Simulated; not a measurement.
A 15-atom cell of La₅LuO₉ built on the B-type structure (relaxed group Cm), relaxed with r2SCAN. It is monoclinic, Cm (No. 8); conventional cell a = 14.717 Å, b = 3.695 Å, c = 9.112 Å, β = 101.0°, 16.22 Å³ an atom. La has 7 O at 2.37–2.64 Å; La has 6 O at 2.34–2.66 Å; La has 7 O at 2.37–2.78 Å; La has 7 O at 2.37–2.83 Å; Lu has 6 O at 2.17–2.55 Å; O has 1 Lu at 2.18 Å and 4 La at 2.58–2.63 Å; O has 1 Lu at 2.17 Å and 3 La at 2.42–2.45 Å (further sites aren't listed).

```xyz
15
Lattice="7.3582 -1.8476 -0.0537 7.3582 1.8476 -0.0537 -1.6676 0.0000 8.9577" Properties=species:S:1:pos:R:3 pbc="T T T"
La    4.5685    0.0000    4.5551
La    8.5225    0.0000    4.3658
La   13.8433    0.0000    1.5854
La    3.0963    0.0000    7.6682
La    9.8429    0.0000    1.1102
Lu   -0.9660    0.0000    7.3283
O    11.7418    0.0000    6.3629
O     0.8207    0.0000    8.5642
O     2.1370    0.0000    5.4706
O     6.7489    0.0000    6.0518
O     6.4486    0.0000    3.0971
O     7.2827    0.0000   -0.1020
O    12.0052    0.0000    0.1373
O    11.2264    0.0000    3.1916
O     1.3804    0.0000    2.5113
```

3 runs of the program on this cell differ in the functional (and in the settings that go with it). Levels are in eV from each run's valence top; v1 is the last filled band, c1 the first empty one.

Run A, mean stress -0.8 GPa (compression positive):

| point | v5 | v3 | v1 | c1 | c2 | c3 |
| --- | --- | --- | --- | --- | --- | --- |
| Γ | -0.51 | -0.29 | -0.14 | 5.07 | 5.60 | 5.87 |
| C | -0.44 | -0.30 | -0.02 | 5.80 | 6.14 | 6.28 |
| Y₂ | -0.60 | -0.54 | -0.28 | 4.87 | 5.89 | 6.11 |
| M₂ | -0.65 | -0.38 | -0.16 | 5.17 | 5.53 | 6.16 |
| D | -0.45 | -0.24 | -0.03 | 5.79 | 6.16 | 6.34 |
| A | -0.58 | -0.40 | -0.14 | 5.43 | 5.64 | 5.87 |

Run B, mean stress 0.0 GPa (compression positive):

| point | v5 | v3 | v1 | c1 | c2 | c3 |
| --- | --- | --- | --- | --- | --- | --- |
| Γ | -0.48 | -0.28 | -0.12 | 3.95 | 4.42 | 4.66 |
| C | -0.44 | -0.29 | -0.02 | 4.63 | 4.89 | 5.02 |
| Y₂ | -0.60 | -0.48 | -0.24 | 3.79 | 4.70 | 4.85 |
| M₂ | -0.64 | -0.36 | -0.12 | 4.04 | 4.40 | 4.87 |
| D | -0.40 | -0.20 | -0.03 | 4.60 | 4.92 | 5.01 |
| A | -0.51 | -0.36 | -0.12 | 4.22 | 4.51 | 4.63 |

Run C, mean stress -0.7 GPa (compression positive):

| point | v5 | v3 | v1 | c1 | c2 | c3 |
| --- | --- | --- | --- | --- | --- | --- |
| Γ | -0.52 | -0.29 | -0.14 | 5.81 | 6.36 | 6.61 |
| C | -0.44 | -0.31 | -0.02 | 6.55 | 6.89 | 7.04 |
| Y₂ | -0.60 | -0.54 | -0.28 | 5.61 | 6.65 | 6.86 |
| M₂ | -0.65 | -0.38 | -0.15 | 5.92 | 6.29 | 6.91 |
| D | -0.46 | -0.24 | -0.03 | 6.54 | 6.91 | 7.09 |
| A | -0.59 | -0.40 | -0.14 | 6.18 | 6.40 | 6.63 |

Q: Match the runs to r2SCAN, HSE06, PBE0.

A: A is HSE06, B is r2SCAN, C is PBE0. In order of the gap: r2SCAN 3.79, HSE06 4.87, PBE0 5.61 eV. The stress vanishes for r2SCAN, which relaxed the cell.

The calculation is spin-unpolarised, and the structure need not be a phase that has been made.

The runs are scalar-relativistic, without spin-orbit coupling.

The program warns that its thresholds are loose for a hybrid's stress.

The meshes of the hybrids are coarse, so their gaps aren't converged to the digits shown.

Wall time of the runs with 15 atoms in the input: PBE band structure, 16 s; r2SCAN single point, 18 s; r2SCAN relaxation, 57 s; PBE relaxation, 69 s; HSE06 single point, 2.3 min; PBE0 single point, 2.6 min. They ran on one NVIDIA H100 GPU, with 2 threads of AMD EPYC 7R13 (Zen 3). Each time covers all that its run computed. The hosts were shared with other jobs. The program was a development build.
